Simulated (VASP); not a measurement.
# A vacancy on the O site in KTaO3, part 2 of 11

How easily does a vacancy on the O site form in KTaO3? The host is relaxed first, then a supercell is run with and without the defect. The start is a cell from a database of measured crystal structures.

VASP 6.6.1, plane waves and PAW; the level of theory is named at each step.

So far. Step 2 (Relaxing the host crystal): The run ended after 3 ionic steps, 0.044 eV below its first step, once forces and stress met EDIFFG = -0.02. The relaxed cell has a = 4.032 Å (conventional setting).

**3. Screening in the host**

Level of this step: PBE; plane waves and PAW (Ta, K_pv, O) (VASP).

Charged cells interact with their images through the host's screening, so the correction needs its dielectric constant.

INCAR reads:

```
SYSTEM = KTaO3
PREC = Accurate
ENCUT = 400
EDIFF = 1E-08
NELM = 120
ISMEAR = 0
SIGMA = 0.05
LREAL = .FALSE.
ALGO = Normal
GGA = PE
NBANDS = 21
LASPH = .TRUE.
LWAVE = .FALSE.
LCHARG = .FALSE.
KPAR = 4
LEPSILON = .TRUE.
IBRION = 8
NSW = 1
```

POSCAR reads:

```
KTaO3
1.0
    4.0319433215      0.0000000000      0.0000000000
    0.0000000000      4.0319433215      0.0000000000
    0.0000000000      0.0000000000      4.0319433215
Ta K O
1 1 3
Direct
    0.0000000000      0.0000000000      0.0000000000
    0.5000000000      0.5000000000      0.5000000000
    0.0000000000      0.0000000000      0.5000000000
    0.0000000000      0.5000000000      0.0000000000
    0.5000000000      0.0000000000      0.0000000000
```

KPOINTS reads:

```
Automatic mesh
0
Gamma
6 6 6
0 0 0
```

The projector-augmented-wave data sets are Ta, K_pv and O (PBE family, release 64).

Started as:

```bash
> mpirun -np 4 vasp_std
```

What it wrote:

```text
[... set-up lines as in an earlier step ...]
 entering main loop
       N       E                     dE             d eps       ncg     rms          rms(c)
DAV:   1     0.173139083464E+03    0.17314E+03   -0.12549E+04   840   0.110E+03
DAV:   2    -0.375735937458E+02   -0.21071E+03   -0.20226E+03  1145   0.290E+02
DAV:   3    -0.496062142202E+02   -0.12033E+02   -0.11989E+02  1056   0.725E+01
DAV:   4    -0.497219972700E+02   -0.11578E+00   -0.11573E+00  1036   0.781E+00
DAV:   5    -0.497230195762E+02   -0.10223E-02   -0.10223E-02  1057   0.652E-01    0.324E+01
DAV:   6    -0.413074394984E+02    0.84156E+01   -0.41722E+01  1005   0.359E+01    0.127E+01
DAV:   7    -0.411449489073E+02    0.16249E+00   -0.25286E+00   955   0.940E+00    0.824E+00
DAV:   8    -0.410368575272E+02    0.10809E+00   -0.43050E-01  1005   0.463E+00    0.200E+00
DAV:   9    -0.410265056075E+02    0.10352E-01   -0.23129E-02   970   0.109E+00    0.372E-01
DAV:  10    -0.410251837701E+02    0.13218E-02   -0.88429E-03  1033   0.568E-01    0.134E-01
DAV:  11    -0.410252073251E+02   -0.23555E-04   -0.35399E-04  1018   0.128E-01    0.448E-02
DAV:  12    -0.410252185264E+02   -0.11201E-04   -0.12344E-05   998   0.282E-02    0.151E-02
DAV:  13    -0.410252194927E+02   -0.96630E-06   -0.20803E-05   991   0.311E-02    0.187E-03
DAV:  14    -0.410252196265E+02   -0.13377E-06   -0.49008E-07   978   0.501E-03    0.889E-04
DAV:  15    -0.410252196164E+02    0.10085E-07   -0.68165E-08  1031   0.171E-03    0.193E-04
DAV:  16    -0.410252196368E+02   -0.20454E-07   -0.50569E-09   650   0.445E-04    0.183E-04
DAV:  17    -0.410252196442E+02   -0.73355E-08   -0.82836E-10   570   0.200E-04
   1 F= -.41025220E+02 E0= -.41025220E+02  d E =-.298577E-13
 Linear response reoptimize wavefunctions to high precision
DAV:   1    -0.410252196438E+02    0.32742E-09   -0.65909E-11   560   0.544E-05
DAV:   2    -0.410252196438E+02    0.47748E-10   -0.15938E-11   505   0.206E-05
 Linear response G [H, r] |phi>, progress :
  Direction:   1
       N       E                     dE             d eps       ncg     rms
RMM:   1    -0.102455582675E+03   -0.10246E+03   -0.11396E+02  1601   0.111E+02
RMM:   2    -0.100728493883E+03    0.17271E+01   -0.12086E+01  1386   0.197E+01
RMM:   3    -0.100757179836E+03   -0.28686E-01   -0.31474E-01  1429   0.241E+00
RMM:   4    -0.100758881654E+03   -0.17018E-02   -0.84004E-03  1456   0.367E-01
RMM:   5    -0.100758913231E+03   -0.31577E-04   -0.57846E-04  1463   0.701E-02
RMM:   6    -0.100758912522E+03    0.70920E-06   -0.15371E-04  1484   0.185E-02
RMM:   7    -0.100758909611E+03    0.29112E-05   -0.94226E-05  1393   0.841E-03
RMM:   8    -0.100758909377E+03    0.23359E-06   -0.76423E-05  1202   0.604E-03
RMM:   9    -0.100758906939E+03    0.24383E-05   -0.49129E-05  1127   0.547E-03
RMM:  10    -0.100758905018E+03    0.19209E-05   -0.19860E-04  1061   0.533E-03
RMM:  11    -0.100758903456E+03    0.15619E-05   -0.16601E-04   964   0.527E-03
RMM:  12    -0.100758902889E+03    0.56747E-06    0.23613E-04   857   0.526E-03
 Linear response G [H, r] |phi>, progress :
  Direction:   2
       N       E                     dE             d eps       ncg     rms
RMM:   1    -0.120002705200E+03   -0.12000E+03   -0.22942E+02  1684   0.113E+02
RMM:   2    -0.118199197368E+03    0.18035E+01   -0.12898E+01  1366   0.215E+01
RMM:   3    -0.118232006030E+03   -0.32809E-01   -0.37572E-01  1439   0.258E+00
RMM:   4    -0.118235745775E+03   -0.37397E-02   -0.92187E-03  1472   0.419E-01
RMM:   5    -0.118235971979E+03   -0.22620E-03   -0.32193E-04  1483   0.817E-02
RMM:   6    -0.118235993943E+03   -0.21964E-04    0.51717E-05  1484   0.222E-02
RMM:   7    -0.118235997845E+03   -0.39021E-05    0.93615E-05  1413   0.944E-03
RMM:   8    -0.118235998801E+03   -0.95664E-06    0.26784E-04  1282   0.639E-03
RMM:   9    -0.118236002057E+03   -0.32559E-05    0.34420E-04  1266   0.556E-03
RMM:  10    -0.118236004784E+03   -0.27271E-05    0.23300E-04  1200   0.534E-03
RMM:  11    -0.118236009383E+03   -0.45992E-05    0.26014E-04  1018   0.527E-03
RMM:  12    -0.118236006702E+03    0.26815E-05    0.26418E-04   869   0.524E-03
 Linear response G [H, r] |phi>, progress :
  Direction:   3
       N       E                     dE             d eps       ncg     rms
RMM:   1    -0.139196463186E+03   -0.13920E+03   -0.32877E+02  1685   0.114E+02
RMM:   2    -0.135441258682E+03    0.37552E+01   -0.11919E+01  1332   0.203E+01
RMM:   3    -0.135502265093E+03   -0.61006E-01   -0.42424E-01  1425   0.250E+00
RMM:   4    -0.135508047743E+03   -0.57826E-02   -0.11050E-02  1469   0.411E-01
RMM:   5    -0.135508385306E+03   -0.33756E-03   -0.59988E-04  1471   0.818E-02
RMM:   6    -0.135508423784E+03   -0.38478E-04   -0.14409E-04  1455   0.234E-02
RMM:   7    -0.135508426935E+03   -0.31508E-05   -0.16368E-04  1359   0.103E-02
RMM:   8    -0.135508427052E+03   -0.11768E-06   -0.48994E-04  1193   0.712E-03
RMM:   9    -0.135508428342E+03   -0.12901E-05   -0.89335E-04  1174   0.626E-03
RMM:  10    -0.135508425963E+03    0.23796E-05   -0.18187E-03  1124   0.600E-03
RMM:  11    -0.135508427468E+03   -0.15050E-05   -0.87336E-04   966   0.592E-03
RMM:  12    -0.135508427270E+03    0.19777E-06   -0.21412E-05   782   0.591E-03
 Linear response to external field (no local field effect), progress :
  Direction:   1
       N       E                     dE             d eps       ncg     rms          rms(c)
RMM:   1    -0.396810057847E+00   -0.39681E+00   -0.18713E+00  1612   0.362E+00
RMM:   2    -0.407840089354E+00   -0.11030E-01   -0.15822E-02  1372   0.584E-01
RMM:   3    -0.408111858333E+00   -0.27177E-03   -0.64888E-04  1417   0.832E-02
RMM:   4    -0.408125259667E+00   -0.13401E-04   -0.36317E-05  1454   0.175E-02
RMM:   5    -0.408125916537E+00   -0.65687E-06   -0.17277E-06  1351   0.339E-03
RMM:   6    -0.408125967329E+00   -0.50791E-07   -0.11173E-07  1092   0.954E-04
RMM:   7    -0.408125971647E+00   -0.43179E-08   -0.13036E-08   971   0.445E-04
 change of polarisation eV/A/(eV/A) component  1 :     0.816    -0.219    -0.107
 dielectric tensor                  component  1 :     3.253    -0.604    -0.296
 Linear response to external field (no local field effect), progress :
  Direction:   2
       N       E                     dE             d eps       ncg     rms          rms(c)
RMM:   1    -0.851324996797E+00   -0.85132E+00   -0.46534E+00  1589   0.479E+00
RMM:   2    -0.877780154719E+00   -0.26455E-01   -0.27398E-02  1362   0.790E-01
RMM:   3    -0.878252714374E+00   -0.47256E-03   -0.12812E-03  1431   0.121E-01
RMM:   4    -0.878277681249E+00   -0.24967E-04   -0.64304E-05  1466   0.253E-02
RMM:   5    -0.878279138519E+00   -0.14573E-05   -0.38330E-06  1392   0.524E-03
[...]
RMM:   7    -0.875409635453E+00   -0.65910E-03   -0.16251E-05  2733   0.245E-02    0.325E-03
RMM:   8    -0.875484772933E+00   -0.75137E-04   -0.10853E-06  2825   0.531E-03    0.187E-03
RMM:   9    -0.875569329197E+00   -0.84556E-04   -0.32525E-07  2738   0.332E-03    0.206E-04
RMM:  10    -0.875571197228E+00   -0.18680E-05   -0.12792E-07  2916   0.629E-04    0.123E-04
RMM:  11    -0.875572452900E+00   -0.12557E-05   -0.27656E-07  2522   0.444E-04    0.242E-05
RMM:  12    -0.875571768991E+00    0.68391E-06   -0.11161E-07  1558   0.297E-04    0.785E-06
 change of polarisation eV/A/(eV/A) component  2 :    -0.177     1.649    -0.194
 dielectric tensor                  component  2 :    -0.490     5.554    -0.535
 Linear response to external field, progress :
  Direction:   3
       N       E                     dE             d eps       ncg     rms          rms(c)
RMM:   1    -0.828631219915E+00   -0.82863E+00   -0.44663E+00  3168   0.464E+00
RMM:   2    -0.848002148792E+00   -0.19371E-01   -0.26359E-02  2752   0.739E-01    0.124E+00
RMM:   3    -0.836397171636E+00    0.11605E-01   -0.26243E-02  2753   0.890E-01    0.710E-01
RMM:   4    -0.862366533472E+00   -0.25969E-01   -0.18783E-02  2681   0.848E-01    0.167E-01
RMM:   5    -0.874138949445E+00   -0.11772E-01   -0.14150E-03  2688   0.228E-01    0.239E-02
RMM:   6    -0.874752259696E+00   -0.61331E-03   -0.69387E-05  2828   0.396E-02    0.137E-02
RMM:   7    -0.875408867203E+00   -0.65661E-03   -0.15943E-05  2740   0.243E-02    0.323E-03
RMM:   8    -0.875485845780E+00   -0.76979E-04   -0.10450E-06  2823   0.525E-03    0.186E-03
RMM:   9    -0.875569784241E+00   -0.83938E-04   -0.32562E-07  2742   0.330E-03    0.205E-04
RMM:  10    -0.875571666084E+00   -0.18818E-05   -0.14392E-07  2913   0.624E-04    0.123E-04
RMM:  11    -0.875572915303E+00   -0.12492E-05   -0.93560E-08  2523   0.443E-04    0.242E-05
RMM:  12    -0.875572212707E+00    0.70260E-06    0.11636E-07  1566   0.297E-04    0.777E-06
 change of polarisation eV/A/(eV/A) component  3 :    -0.129    -0.242     1.649
 dielectric tensor                  component  3 :    -0.357    -0.668     5.554
 Linear response DOF=           4
 Linear response progress:
  Degree of freedom:   1/  4
       N       E                     dE             d eps       ncg     rms          rms(c)
RMM:   1    -0.770479854204E-01   -0.77048E-01   -0.66979E-02  3561   0.132E+00
RMM:   2    -0.727064918167E-01    0.43415E-02   -0.18215E-03  2790   0.267E-01    0.164E-01
RMM:   3    -0.720436884249E-01    0.66280E-03   -0.17144E-04  2708   0.718E-02    0.974E-02
RMM:   4    -0.717605550831E-01    0.28313E-03   -0.30255E-04  2663   0.949E-02    0.129E-02
RMM:   5    -0.718083971546E-01   -0.47842E-04   -0.31416E-06  2874   0.101E-02    0.216E-03
RMM:   6    -0.718122189337E-01   -0.38218E-05   -0.48684E-07  2916   0.193E-03    0.127E-03
RMM:   7    -0.718115831936E-01    0.63574E-06    0.24283E-08  2910   0.564E-04    0.791E-04
RMM:   8    -0.718108064587E-01    0.77673E-06   -0.54729E-08  2865   0.551E-04    0.568E-05
RMM:   9    -0.718105924859E-01    0.21397E-06    0.54326E-10  3023   0.156E-04    0.446E-05
RMM:  10    -0.718105012704E-01    0.91216E-07    0.74249E-08  2984   0.107E-04    0.667E-06
RMM:  11    -0.718104913261E-01    0.99443E-08    0.50345E-09  3012   0.795E-05    0.171E-06
 first order change of Fermi-energy  -0.51177E-03
 force on displaced ion       1 direction 1 :  -0.641   0.000  -0.000
 Born effective charge ion    1 direction 1 :   8.959   0.000   0.000
 Linear response progress:
  Degree of freedom:   2/  4
       N       E                     dE             d eps       ncg     rms          rms(c)
RMM:   1    -0.791302369543E-01   -0.79130E-01   -0.33756E-01  2179   0.231E+00
RMM:   2    -0.795689498233E-01   -0.43871E-03   -0.47734E-03  2565   0.261E-01    0.327E-02
RMM:   3    -0.795827290856E-01   -0.13779E-04   -0.41054E-04  2674   0.685E-02    0.214E-02
RMM:   4    -0.796798888988E-01   -0.97160E-04   -0.91635E-05  2747   0.390E-02    0.415E-03
RMM:   5    -0.796722783785E-01    0.76105E-05   -0.45328E-06  2922   0.757E-03    0.260E-03
RMM:   6    -0.796612066043E-01    0.11072E-04   -0.42242E-07  2778   0.307E-03    0.331E-04
RMM:   7    -0.796602323950E-01    0.97421E-06   -0.37833E-08  2818   0.838E-04    0.121E-04
RMM:   8    -0.796577736408E-01    0.24588E-05   -0.20779E-09  2816   0.256E-04    0.321E-05
RMM:   9    -0.796569786172E-01    0.79502E-06    0.17025E-08  3049   0.905E-05    0.124E-05
RMM:  10    -0.796567551180E-01    0.22350E-06   -0.26924E-09  2902   0.590E-05    0.362E-06
RMM:  11    -0.796567959234E-01   -0.40805E-07   -0.88607E-09  2849   0.392E-05    0.237E-06
RMM:  12    -0.796568159117E-01   -0.19988E-07   -0.47383E-09  2664   0.376E-05    0.336E-07
RMM:  13    -0.796568179622E-01   -0.20505E-08    0.26894E-09  1650   0.346E-05    0.149E-07
 first order change of Fermi-energy  -0.22503E-04
 force on displaced ion       2 direction 1 :  -4.193   0.000  -0.000
 Born effective charge ion    2 direction 1 :   1.141   0.000   0.000
 Linear response progress:
  Degree of freedom:   3/  4
       N       E                     dE             d eps       ncg     rms          rms(c)
RMM:   1    -0.368368052462E+00   -0.36837E+00    0.30400E-01  5054   0.293E+00
RMM:   2    -0.367133044251E+00    0.12350E-02   -0.63454E-03  4512   0.305E-01    0.111E-01
RMM:   3    -0.368503972517E+00   -0.13709E-02   -0.57110E-04  4022   0.118E-01    0.573E-02
RMM:   4    -0.370268250844E+00   -0.17643E-02   -0.45008E-04  4033   0.108E-01    0.154E-02
RMM:   5    -0.370317417979E+00   -0.49167E-04   -0.16714E-05  4552   0.232E-02    0.193E-03
RMM:   6    -0.370327168472E+00   -0.97505E-05   -0.53438E-07  4651   0.346E-03    0.114E-03
RMM:   7    -0.370325885913E+00    0.12826E-05   -0.12627E-07  4523   0.211E-03    0.334E-04
RMM:   8    -0.370325916586E+00   -0.30674E-07   -0.54614E-08  4575   0.440E-04    0.138E-04
RMM:   9    -0.370325241821E+00    0.67477E-06   -0.34069E-08  4678   0.345E-04    0.375E-05
RMM:  10    -0.370324942580E+00    0.29924E-06   -0.40359E-08  4609   0.209E-04    0.120E-05
RMM:  11    -0.370325036831E+00   -0.94251E-07   -0.66219E-09  4794   0.170E-04    0.227E-06
RMM:  12    -0.370325014402E+00    0.22429E-07   -0.41909E-09  4692   0.155E-04    0.797E-07
RMM:  13    -0.370325021895E+00   -0.74938E-08   -0.12639E-08  3827   0.152E-04    0.282E-07
 first order change of Fermi-energy   0.51996E-03
 force on displaced ion       3 direction 1 :  -5.174   0.000   0.000
 Born effective charge ion    3 direction 1 :  -1.679   0.000   0.000
 Linear response progress:
  Degree of freedom:   4/  4
       N       E                     dE             d eps       ncg     rms          rms(c)
RMM:   1    -0.372059898287E+00   -0.37206E+00    0.44120E-01  3042   0.296E+00
RMM:   2    -0.375144591492E+00   -0.30847E-02   -0.53854E-03  2729   0.354E-01    0.223E-01
RMM:   3    -0.376427169222E+00   -0.12826E-02   -0.13892E-03  2416   0.187E-01    0.123E-01
RMM:   4    -0.378892626444E+00   -0.24655E-02   -0.14228E-03  2564   0.174E-01    0.294E-02
RMM:   5    -0.378904311396E+00   -0.11685E-04   -0.47517E-05  2723   0.370E-02    0.525E-03
RMM:   6    -0.378959825198E+00   -0.55514E-04   -0.30176E-06  2824   0.746E-03    0.389E-03
RMM:   7    -0.378962807045E+00   -0.29818E-05   -0.25722E-07  2867   0.263E-03    0.106E-03
RMM:   8    -0.378963421836E+00   -0.61479E-06   -0.69081E-08  2964   0.712E-04    0.417E-04
RMM:   9    -0.378964914449E+00   -0.14926E-05   -0.33507E-08  2892   0.398E-04    0.184E-04
RMM:  10    -0.378964816601E+00    0.97848E-07   -0.12517E-09  3002   0.246E-04    0.363E-05
RMM:  11    -0.378964910736E+00   -0.94135E-07    0.15094E-07  2995   0.202E-04    0.670E-06
RMM:  12    -0.378964880300E+00    0.30436E-07   -0.89529E-10  3046   0.172E-04    0.380E-06
RMM:  13    -0.378964889037E+00   -0.87368E-08    0.12396E-08  2735   0.168E-04    0.836E-07
 first order change of Fermi-energy   0.58707E-03
 force on displaced ion       3 direction 3 :  -0.000   0.000  -9.433
 Born effective charge ion    3 direction 3 :   0.000   0.000  -6.739
 Born effective charges drift removed
 Linear response finished
```

The job ended after 94 s (4 MPI ranks of Intel Xeon 6975P-C (Granite Rapids), shared host; peak memory 1.4 GiB; 6.2 min of CPU time).

(Continued in part 3 of 11.)

[Lines on the potential files, build, host, timing and source positions are cut from VASP's logs without a mark.]

[Logs are printed without paths, hosts, clocks, repeated set-up lines and the standing remarks that a program may print on its own settings, such as how far it seeks lower states.]

[Hosts, paths, dates, database ids (printed as entryN), source tags and the programs' standing remarks are cut or masked in the printed files.]

[In band tables of VASP the shares of atoms and orbitals are scaled to a sum of 1 inside the atoms' spheres.]

[Runs that stopped without an error message from VASP are left out.]
